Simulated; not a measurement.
# LaF₃: energy above given cell and pressure against volume ratio

Results calculated with an electronic-structure code, not measured. Plane-wave density functional theory, PAW datasets, Gaussian smearing 0.05 eV: equation of state, the given cell scaled in volume with shape and atoms relaxed at each volume.

The cell before it is scaled or strained (space group P6_3/mmc, No. 194):
```
CELL_PARAMETERS angstrom
4.15910 0.00000 0.00000
-2.07950 3.60180 0.00000
0.00000 0.00000 7.34100
ATOMIC_POSITIONS crystal
La 0.33330 0.66670 0.25000
La 0.66670 0.33330 0.75000
F 0.00000 0.00000 0.25000
F 0.00000 0.00000 0.75000
F 0.33330 0.66670 0.92000
F 0.66670 0.33330 0.42000
F 0.66670 0.33330 0.08000
F 0.33330 0.66670 0.58000
```

Settings of every row: paw set soft_2; functional r2SCAN; spin treatment none; moment partition spheres; spin axis none; wave cutoff 500 eV; k mesh 6x6x4; symmetry use detected.

Atom hubbard u: 0 on all atoms.

| row | volume ratio | V (Å³/atom) | energy above given cell (meV per atom) | pressure (GPa) |
| --- | --- | --- | --- | --- |
| 1 | 0.96 | 13.196 | 9.03 | 5.464 |
| 2 | 0.98 | 13.471 | 2.18 | 2.579 |
| 3 | 1 | 13.746 | 0 | 0.001 |
| 4 | 1.02 | 14.021 | 2.02 | -2.303 |
| 5 | 1.04 | 14.296 | ? | ? |
| 6 | 1.07 | 14.709 | 22.47 | -7.023 |

Question: what energy above given cell and pressure should row 5 give?

Worked fit of energy above given cell. Take u = (V_r/V)^(2/3) − 1 with V_r = 13.746 Å³ an atom, which is twice the finite (Eulerian) strain; such expansions in the strain, on which the Birch-Murnaghan equation of state is built, carry the rest volume and the bulk modulus. The shown rows have u = 0.0276, 0.01356, 0, -0.01312, -0.04414. Least squares give energy above given cell = 0.025 + 4.41 × u + 11625.6 × u² meV per atom; a straight line predicts inner rows, each left out in turn, worse (root mean square 7.3 against 0.071 meV per atom). The rows lie off it by 0.03, -0.04, -0.03, 0.05, -0.01 (root mean square 0.035 meV per atom). Its lowest point lies at u = -0.0002, or V = 13.75 Å³ an atom, and the curvature there gives the bulk modulus with shape and atoms relaxed, B = (4/9)(1 + u)² E″(u)/V = 120 GPa. The withheld row has u = -0.02582, so the fit gives 0.025 + 4.41 × (-0.02582) + 11625.6 × (-0.02582)² = 7.66 meV per atom.

The calculation gave 7.75 meV per atom. The fit lies 0.09 meV per atom (1.2 % of the value, 0.4 % of the column's range) below it; its largest miss of a shown row is 0.05 meV per atom.

Worked fit of pressure. Take u = (V_r/V)^(2/3) − 1 with V_r = 13.746 Å³ an atom, which is twice the finite (Eulerian) strain; such expansions in the strain, on which the Birch-Murnaghan equation of state is built, carry the rest volume and the bulk modulus. The shown rows have u = 0.0276, 0.01356, 0, -0.01312, -0.04414. Least squares give pressure = 0.0018 + 182.952 × u + 539.58 × u² GPa; a straight line predicts inner rows, each left out in turn, worse (root mean square 0.34 against 0.0038 GPa). The rows lie off it by 0.002, -0.003, -0.001, 0.003, -0.001. The pressure vanishes at u = -0.0000, or V = 13.75 Å³ an atom, and there the bulk modulus with shape and atoms relaxed is B = −V dP/dV = (2/3)(1 + u) dP/du = 122 GPa. The withheld row has u = -0.02582, so the fit gives 0.0018 + 182.952 × (-0.02582) + 539.58 × (-0.02582)² = -4.362 GPa.

The calculation gave -4.355 GPa. The fit lies 0.007 GPa (0.056 % of the column's range) below it; its largest miss of a shown row is 0.003 GPa.

Wall times with 8 atoms in the input, where recorded: r2SCAN fixed-volume relaxation (5 runs), 9.2 to 13 s each; r2SCAN single point, 19 s. They ran on 4 threads of Intel Xeon 6975P-C (Granite Rapids). Launch command: `dft run input.yaml --threads 4 --pin off --max-ram 8192MiB --backend cpu --events-out ev --progress --plain --runs-dir out`. The times give a sense of scale, and aren't a controlled comparison. The hosts were shared, so the times are rough. The program was a development build.
